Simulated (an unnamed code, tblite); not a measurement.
## A script for Ga₃Bi₂P (GFN1-xTB)

These are simulated results from tblite 0.8.0, not measurements. The cell was built from a prototype and was relaxed with r2SCAN in plane waves (unnamed code). It may be hypothetical. All runs are without spin polarisation.

Space group Imm2 (No. 44), orthorhombic; a = 4.272 Å, b = 12.814 Å, c = 6.036 Å in the conventional setting, 27.53 Å³ an atom. P has 4 Ga at 2.36–2.48 Å; Ga has 2 P at 2.48 Å and 2 Bi at 2.74 Å; Bi has 4 Ga at 2.71–2.75 Å; Ga has 1 P at 2.36 Å and 3 Bi at 2.71–2.75 Å.

tblite solves periodic systems at the zone centre alone, so the script builds a cluster of 2×1×2 conventional cells (48 atoms), which folds in a coarse mesh of k points.

Input script:

```python
import json
from ase import Atoms
from ase.build import make_supercell
from ase.units import Bohr, GPa, Hartree
from tblite.interface import Calculator

atoms = Atoms(['P', 'Ga', 'Bi', 'Ga', 'Bi', 'Ga'],
              cell=[[-2.1359981, 6.40724537, 3.01786793], [2.1359981, -6.40724537, 3.01786793], [2.1359981, 6.40724537, -3.01786793]],
              scaled_positions=[[0.002589607, 0.002589607, 0.0], [0.210555324, 0.710555324, 0.5], [0.332458586, -0.002191229, 0.334649814], [0.62188458, 0.770618763, 0.851265817], [0.663158957, -0.002191229, 0.665350186], [0.919352946, 0.770618763, 0.148734183]],
              pbc=True)
cluster = make_supercell(atoms, [[0, 2, 2], [1, 0, 1], [2, 2, 0]])
calc = Calculator('GFN1-xTB', cluster.numbers, cluster.positions / Bohr, lattice=cluster.cell[:] / Bohr, periodic=cluster.pbc)
calc.set('temperature', 0.02 / Hartree)
calc.set('max-iter', 150)
res = calc.singlepoint()
levels = res.get('orbital-energies') * Hartree
nv = round(res.get('orbital-occupations').sum() / 2)
cells = len(cluster) // len(atoms)
out = {'energy_per_cell': res.get('energy') * Hartree / cells, 'homo': levels[nv - 1], 'lumo': levels[nv],
       'stress': (-res.get('virial') * Hartree / cluster.get_volume() / GPa).tolist(), 'charges': res.get('charges')[:len(atoms)].tolist(), 'electrons': 2 * nv / cells}
json.dump(out, open('results.json', 'w'))
for key, value in out.items():
    print(key, value)
```

Command: `python run.py`.

The log:

```
------------------------------------------------------------
  cycle        total energy    energy error   density error
------------------------------------------------------------
      1     -87.76863466411  -8.7697016E+01   3.8848329E-01
      2     -85.66649731362   2.1021374E+00   3.1353932E-01
      3     -88.06317731865  -2.3966800E+00   2.3454571E-01
      4     -89.01081531091  -9.4763799E-01   8.3236776E-02
      5     -89.00197257933   8.8427316E-03   3.6457744E-02
      6     -89.02602831477  -2.4055735E-02   2.0180937E-02
      7     -89.03794692797  -1.1918613E-02   5.7255111E-03
      8     -89.03882059131  -8.7366333E-04   1.8066888E-03
      9     -89.03874198064   7.8610669E-05   1.1752018E-03
     10     -89.03882848610  -8.6505457E-05   2.2920969E-04
     11     -89.03882832567   1.6043137E-07   1.9651558E-04
     12     -89.03882966710  -1.3414333E-06   9.3382182E-05
     13     -89.03882987390  -2.0680055E-07   4.6920870E-05
     14     -89.03882994204  -6.8144502E-08   7.4479249E-06
------------------------------------------------------------

energy_per_cell -302.8587465888691
homo -5.4182661094198545
lumo -5.341957443509454
stress [[14.197929378483872, 9.138275413875297e-07, -1.2038944975152839e-06], [9.138275413498857e-07, 8.954455784047582, 2.0695469557685e-06], [-1.2038944975301603e-06, 2.0695469558070657e-06, 5.909639121689817]]
charges [-0.22447793708513528, 0.0834028606135182, 0.1021976092827308, -0.031655235173352975, 0.10220624309421988, -0.03167652218764999]
electrons 24.0
```

The cycle table is in hartree for the whole cluster, and the lines after it are in eV (the energy for one cell). The printed stress is in GPa and positive in compression, and the pressure is its mean diagonal.

GFN1-xTB gives a gap of 0.08 eV. On the same cell, plane-wave PBE (unnamed code, 8×8×8 k points and the special points) gives no gap (an overlap of 0.23 eV at the points read) and r2SCAN no gap (an overlap of 0.02 eV at the points read); on shared hosts these took about 71 and 150 core-seconds on the 6-atom cell. Spin-orbit coupling, left out in all these runs, can cut or reorder the gap by tenths of an eV, up to about 1 eV with Pb or Bi.

The same script was run on cells scaled at fixed shape and fractional coordinates:

```tsv
volume (Å³/atom)	energy (meV/atom)	pressure (GPa, positive in compression)	gap (eV)
24.23	335.2	24.59	0.07
25.88	129.7	15.82	0.08
27.53	0.0	9.69	0.08
29.19	-76.0	5.29	0.08
30.84	-113.2	2.09	0.07
```

The minimum lies beyond the largest of these volumes.

xTB was fitted mostly to molecules, and a small cluster samples few k points, so gaps, pressures and kinks along a curve can be far from a solid's.

Spin-orbit coupling is left out; in compounds of Pb, Bi, Tl or Hg it can lower a gap by up to about 1 eV, split its edges or invert the bands.
